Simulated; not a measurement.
Stability test of a Na3Sb cell

Computed with an electronic-structure code, DFT PBE, scalar-relativistic, plane waves, PAW. Cutoff 420 eV; k points 10×10×10 on the computed 4-atom cell (Γ-centred); Gaussian smearing, width 0.10 eV; no spin polarisation.

The cell below (4 atoms, Pm-3m (No. 221)) is relaxed within its symmetry. It is a trial structure, and others of Na3Sb can lie lower.

```
CELL_PARAMETERS angstrom
4.83392 0.00000 0.00000
0.00000 4.83392 0.00000
0.00000 0.00000 4.83392
ATOMIC_POSITIONS crystal
Na 0.00000 0.50000 0.50000
Na 0.50000 0.00000 0.50000
Na 0.50000 0.50000 0.00000
Sb 0.00000 0.00000 0.00000
```

For the test a repeat of it with 8 atoms was strained at random by about 1.5 %, the atoms were moved at random (σ = 0.10 Å), and all was relaxed without symmetry on a coarse k mesh with 0.1 eV smearing.

The k mesh leaves about 4 meV/atom of noise in metals. Spin–orbit coupling is left out.

Does it come back?

It returns to Pm-3m (No. 221), within 1 meV/atom of the start's energy. So it is a local minimum, stable against the distortions that fit this cell and this draw; softer or longer ones aren't excluded.

Cost: 3 runs of about 8.9 core-minutes in all, on Arm Neoverse V1 (shared hosts).